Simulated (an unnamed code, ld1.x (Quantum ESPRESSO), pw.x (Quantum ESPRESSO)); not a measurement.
# From atom to crystal: PAW potential for C

- Element: C (Z = 6)
- Generator: ld1.x (Quantum ESPRESSO) 7.5
- Type: PAW
- Functional: PBE
- Relativity: scalar-relativistic
- Frozen core: [He]
- Valence charge: 4
- Reference configuration: 2s2 2p2
- Partial waves: 2s (bound): rcut 0.95, rcutus 1.25 bohr; 2s channel at 4.25 Ry: rcut 0.95, rcutus 1.25 bohr; 2p (bound): rcut 1.25, rcutus 1.55 bohr; 2p channel at -0.05 Ry: rcut 1.25, rcutus 1.55 bohr; 3d channel at 0.4 Ry: rcut 1.15, rcutus 1.40 bohr; 3d channel at 2.25 Ry: rcut 1.15, rcutus 1.40 bohr
- Local potential: all-electron potential smoothed inside 0.95 bohr (lloc = -1)
- Core correction: Bessel-smoothed model core inside 1.25 bohr
- Augmentation charge: BESSEL, radius 0.85 bohr

Atomic tests: configuration tests: test run stopped at test 2 of 7 (negative rho); lowest eigenvalue of the overlap operator: -18.71 (d channel); it is negative, so in a basis up to 400 Ry S is not positive definite.

Crystal test: fcc C in pw.x 7.5, no spin, 18³ k-points, Fermi–Dirac smearing 0.01 Ry, cutoffs 45/360 Ry. The lattice is a test structure that the element need not adopt, and mesh and smearing are coarse.

pw.x input:

```
&control
  calculation='scf', prefix='x', pseudo_dir='./', outdir='./tmp', tstress=.true., disk_io='none'
/
&system
  ibrav=0, nat=1, ntyp=1, ecutwfc=45, ecutrho=360, nbnd=9,
  occupations='smearing', smearing='fd', degauss=0.01
/
&electrons
  conv_thr=1e-09, mixing_beta=0.4, electron_maxstep=70
/
ATOMIC_SPECIES
C 1.0 C.UPF
CELL_PARAMETERS angstrom
  0.00000000 1.55057211 1.55057211
  1.55057211 0.00000000 1.55057211
  1.55057211 1.55057211 0.00000000
ATOMIC_POSITIONS crystal
C 0.0000 0.0000 0.0000
K_POINTS automatic
18 18 18 0 0 0
```

```bash
pw.x < C.scf.in > C.scf.out
```

Question: How does the run end?

Answer: Failed (cdiaghg: S matrix not positive definite). The atomic test gives a lowest overlap eigenvalue of -18.71 in the d channel. The ghost test of this file was not conclusive. Its overlap operator is not positive definite. Atomic configuration tests: test run stopped at test 2 of 7 (negative rho). The log shows:

```
Message from routine setup:
     using ibrav=0 with symmetry is DISCOURAGED, use correct ibrav instead
     lattice parameter (alat)  =       4.1439  a.u.
     unit-cell volume          =      50.3156 (a.u.)^3
     number of electrons       =         4.00
     number of Kohn-Sham states=            9
     kinetic-energy cutoff     =      45.0000  Ry
     charge density cutoff     =     360.0000  Ry
     scf convergence threshold =      1.0E-09
     Exchange-correlation= SLA  PW   PBX  PBC
     number of k points=   195  Fermi-Dirac smearing, width (Ry)=  0.0100
     iteration #  1     ecut=    45.00 Ry     beta= 0.40
     Error in routine cdiaghg (35):
     S matrix not positive definite
```
